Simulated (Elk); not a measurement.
Band table of W (bcc type)

```
CELL_PARAMETERS angstrom
-1.59202 1.59202 1.59202
1.59202 -1.59202 1.59202
1.59202 1.59202 -1.59202
ATOMIC_POSITIONS crystal
W 0.00000 0.00000 0.00000
```

The cell is held at a set volume and isn't relaxed, so it needn't be at zero pressure.

Level of theory: DFT with PBE, with spin–orbit coupling, in Elk 11.2.3 (with local patches); a Γ-centred 17×17×17 k mesh, Fermi–Dirac smearing of 0.082 eV, R·Kmax = 7.5, lmax = 8, sphere radii W 2.48 bohr, no spin polarisation. all-electron APW+lo with Dirac cores.

Elk adds spin–orbit coupling in a second variation, which leaves splittings of heavy p states low (gaps of thallium halides came out 0.2 eV above those of Dirac's equation). Elk's basis wasn't converged run by run.

Path points, in fractions of the reciprocal vectors: Γ (0.000, 0.000, 0.000), H (0.500, -0.500, 0.500), N (0.000, 0.000, 0.500), P (0.250, 0.250, 0.250). The distance column jumps between branches of the path. Levels in eV from the Fermi level; bands 23 to 34, counted from the lowest band of the run. The gap is zero.

```
# k(1/Å) point b23 b24 b25 b26 b27 b28 b29 b30 b31 b32 b33 b34
0.000 Γ -9.59 -9.59 -1.46 -1.46 -1.46 -1.46 -0.95 -0.95 2.20 2.20 2.21 2.21
0.197 - -9.35 -9.35 -1.47 -1.47 -1.40 -1.40 -0.91 -0.91 1.86 1.86 2.33 2.33
0.395 - -8.66 -8.66 -1.51 -1.51 -1.30 -1.30 -0.73 -0.73 0.95 0.95 2.67 2.67
0.592 - -7.61 -7.61 -1.47 -1.47 -1.22 -1.22 -0.47 -0.47 -0.02 -0.02 3.10 3.10
0.789 - -6.37 -6.37 -1.69 -1.69 -1.27 -1.27 -0.81 -0.81 0.48 0.48 3.39 3.39
0.987 - -5.20 -5.20 -2.81 -2.81 -0.84 -0.84 -0.35 -0.35 1.32 1.32 3.40 3.40
1.184 - -4.51 -4.51 -3.83 -3.83 -0.13 -0.13 0.43 0.43 2.28 2.28 3.51 3.51
1.381 - -4.66 -4.66 -4.57 -4.57 0.87 0.87 1.50 1.50 3.30 3.30 4.31 4.31
1.579 - -5.26 -5.26 -5.08 -5.08 2.16 2.16 2.82 2.82 4.20 4.20 5.74 5.74
1.776 - -5.63 -5.63 -5.56 -5.56 3.69 3.69 4.21 4.21 4.94 4.94 7.00 7.00
1.973 H -5.75 -5.75 -5.75 -5.75 4.78 4.78 4.78 4.78 5.50 5.50 6.65 6.65
2.173 - -5.61 -5.61 -5.57 -5.57 3.51 3.51 4.11 4.11 5.14 5.14 7.39 7.39
2.372 - -5.24 -5.24 -5.05 -5.05 1.60 1.60 2.28 2.28 5.19 5.19 7.74 7.74
2.571 - -4.85 -4.85 -4.19 -4.19 -0.10 -0.10 0.65 0.65 5.36 5.36 7.44 7.44
2.771 - -4.89 -4.89 -3.06 -3.06 -1.50 -1.50 0.02 0.02 5.56 5.56 6.63 6.63
2.970 - -5.45 -5.45 -2.62 -2.62 -1.70 -1.70 0.59 0.59 5.30 5.30 5.85 5.85
3.169 - -6.01 -6.01 -3.32 -3.32 -0.27 -0.27 1.56 1.56 3.90 3.90 5.94 5.94
3.369 N -6.22 -6.22 -3.56 -3.56 0.64 0.64 2.04 2.04 3.04 3.04 6.00 6.00
3.568 - -6.20 -6.20 -3.47 -3.47 -0.06 -0.06 2.11 2.11 2.95 2.95 5.34 5.34
3.767 - -6.28 -6.28 -3.21 -3.21 -1.20 -1.20 1.96 1.96 2.73 2.73 3.90 3.90
3.967 - -6.76 -6.76 -2.80 -2.80 -1.86 -1.86 1.65 1.65 2.15 2.15 2.64 2.64
4.166 - -7.69 -7.69 -2.32 -2.32 -1.81 -1.81 0.78 0.78 1.48 1.48 2.37 2.37
4.365 - -8.66 -8.66 -1.84 -1.84 -1.51 -1.51 -0.28 -0.28 1.60 1.60 2.26 2.26
4.565 - -9.35 -9.35 -1.54 -1.54 -1.39 -1.39 -0.87 -0.87 1.98 1.98 2.21 2.21
4.764 Γ -9.59 -9.59 -1.46 -1.46 -1.46 -1.46 -0.95 -0.95 2.20 2.20 2.21 2.21
4.965 - -9.34 -9.34 -1.54 -1.54 -1.41 -1.41 -0.84 -0.84 2.07 2.07 2.13 2.13
5.166 - -8.64 -8.64 -1.84 -1.84 -1.72 -1.72 -0.10 -0.10 1.84 1.84 2.05 2.05
5.367 - -7.60 -7.60 -2.30 -2.30 -2.28 -2.28 1.24 1.24 1.80 1.80 2.17 2.17
5.568 - -6.36 -6.36 -2.87 -2.87 -2.80 -2.80 1.97 1.97 2.29 2.29 3.23 3.23
5.769 - -5.05 -5.05 -3.28 -3.28 -3.15 -3.15 2.28 2.28 2.66 2.66 5.42 5.42
5.970 - -3.87 -3.87 -3.44 -3.44 -3.28 -3.28 2.61 2.61 2.97 2.97 7.65 7.65
6.171 - -3.52 -3.52 -3.19 -3.19 -2.86 -2.86 2.92 2.92 3.19 3.19 7.78 7.78
6.372 - -3.35 -3.35 -2.95 -2.95 -2.66 -2.66 3.14 3.14 3.24 3.24 6.55 6.55
6.473 P -3.29 -3.29 -2.80 -2.80 -2.80 -2.80 3.21 3.21 3.21 3.21 6.41 6.41
6.574 - -3.42 -3.42 -2.87 -2.87 -2.66 -2.66 3.13 3.13 3.25 3.25 6.52 6.52
6.775 - -4.05 -4.05 -2.72 -2.72 -2.45 -2.45 2.85 2.85 3.18 3.18 7.09 7.09
6.976 - -4.37 -4.37 -2.72 -2.72 -2.48 -2.48 2.54 2.54 3.00 3.00 7.72 7.72
7.177 - -4.06 -4.06 -3.05 -3.05 -2.87 -2.87 2.42 2.42 2.86 2.86 8.27 8.27
7.378 - -3.71 -3.71 -3.57 -3.57 -3.02 -3.02 2.63 2.63 2.98 2.98 8.72 8.72
7.579 - -4.47 -4.47 -4.38 -4.38 -1.33 -1.33 3.16 3.16 3.36 3.36 8.99 8.99
7.780 - -5.15 -5.15 -5.10 -5.10 0.89 0.89 3.92 3.92 3.94 3.94 8.61 8.61
7.981 - -5.59 -5.59 -5.58 -5.58 3.31 3.31 4.51 4.51 4.87 4.87 7.52 7.52
8.182 H -5.75 -5.75 -5.75 -5.75 4.78 4.78 4.78 4.78 5.50 5.50 6.65 6.65
9.891 P -3.29 -3.29 -2.80 -2.80 -2.80 -2.80 3.21 3.21 3.21 3.21 6.41 6.41
9.990 - -3.37 -3.37 -2.97 -2.97 -2.61 -2.61 3.14 3.14 3.24 3.24 6.53 6.53
10.187 - -3.88 -3.88 -3.45 -3.45 -1.96 -1.96 2.87 2.87 3.21 3.21 7.35 7.35
10.384 - -4.84 -4.84 -3.60 -3.60 -1.09 -1.09 2.53 2.53 3.15 3.15 8.28 8.28
10.582 - -5.69 -5.69 -3.60 -3.60 -0.16 -0.16 2.24 2.24 3.09 3.09 7.02 7.02
10.779 - -6.16 -6.16 -3.57 -3.57 0.53 0.53 2.07 2.07 3.04 3.04 6.11 6.11
10.878 N -6.22 -6.22 -3.56 -3.56 0.64 0.64 2.04 2.04 3.04 3.04 6.00 6.00
```

Time and hardware: the Elk run behind this needed 2.3 min of wall time on one thread of Arm Neoverse V1. The command was `OMP_NUM_THREADS=1 elk`. The host was shared, so the time is rough.
